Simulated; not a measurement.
## What a trial cell of P relaxes into

Theory: DFT PBE, scalar-relativistic, plane waves, PAW. Cutoff 420 eV, Gaussian smearing, Γ-centred meshes. Cell and atoms relax first on a coarse mesh and then on a finer one. In between, the cell is made exact in the group found at 0.06 Å. In metals the finer mesh still leaves noise of several meV/atom or more. The steps can't lower the symmetry of their start. No spin polarisation.

The cell of P is invented: 5-, 6-connected net of one element (P-1, No. 2). Lengths were set from tabulated atomic sizes, so they are only a guess.

```cif
data_structure
_symmetry_space_group_name_H-M 'P 1'
_symmetry_Int_Tables_number 1
_cell_length_a 3.0898
_cell_length_b 3.7909
_cell_length_c 4.9090
_cell_angle_alpha 74.519
_cell_angle_beta 71.845
_cell_angle_gamma 89.412
_cell_volume 52.49
loop_
_atom_site_label
_atom_site_type_symbol
_atom_site_fract_x
_atom_site_fract_y
_atom_site_fract_z
_atom_site_occupancy
P1 P 0.59653 0.90380 0.29863 1
P2 P 0.40347 0.09620 0.70137 1
P3 P 0.18668 0.31634 0.09086 1
P4 P 0.00000 0.50000 0.50000 1
P5 P 0.81332 0.68366 0.90914 1
```

Energies count from the standard state of P at the same level. The references include black phosphorus.

Task: What does it relax into?

Result: The symmetry goes from P-1 (No. 2) to Pm-3m (No. 221), and the primitive cell from 5 to 1 atom. The end has the simple cubic type. The volume per atom grows by 39.1 %, from 10.5 to 14.6 Å³. The shortest distance goes from 2.00 Å (P–P) to 2.44 Å (P–P). The energy falls by about 0.79 eV/atom (the start's value is from the coarse mesh). The end is written in a standard setting, so origin, axes and order of atoms can differ from the start's. Conventional cell: a = 2.444 Å. P is surrounded by 6 P at 2.44 Å.

```cif
data_structure
_symmetry_space_group_name_H-M 'Pm-3m'
_symmetry_Int_Tables_number 221
_cell_length_a 2.4443
_cell_length_b 2.4443
_cell_length_c 2.4443
_cell_angle_alpha 90.000
_cell_angle_beta 90.000
_cell_angle_gamma 90.000
_cell_volume 14.60
loop_
_atom_site_label
_atom_site_type_symbol
_atom_site_symmetry_multiplicity
_atom_site_Wyckoff_symbol
_atom_site_fract_x
_atom_site_fract_y
_atom_site_fract_z
_atom_site_occupancy
P1 P 1 a 0.00000 0.00000 0.00000 1
```

Task: How does it come out in energy, and is it a metal?

Result: The energy over the standard state is +0.09 eV/atom and the gap on the 22×22×22 mesh of the 1-atom cell is 0 eV (a metal).

It lies above the standard state, so it could only be metastable.

The last run used Gaussian smearing of 0.10 eV. The reference form of P is held partly by dispersion forces, which this level lacks. A later test with randomly moved atoms ended 2 meV/atom higher, in P4/mmm at a loose tolerance, which is no clear verdict on its stability.

Wall-clock times, where recorded: PBE single point (5 atoms), 3.2 s; PBE cell relaxation (2 runs), 6.6 to 35 s each. They ran on one thread of Arm Neoverse V2. Launch command: `dft run input.yaml --threads 1 --pin off --max-ram 2560MiB --backend cpu --events-out ev --progress --plain --runs-dir out`. The times give a sense of scale, and aren't a controlled comparison. The hosts were shared, so the times are rough. The program was a development build.
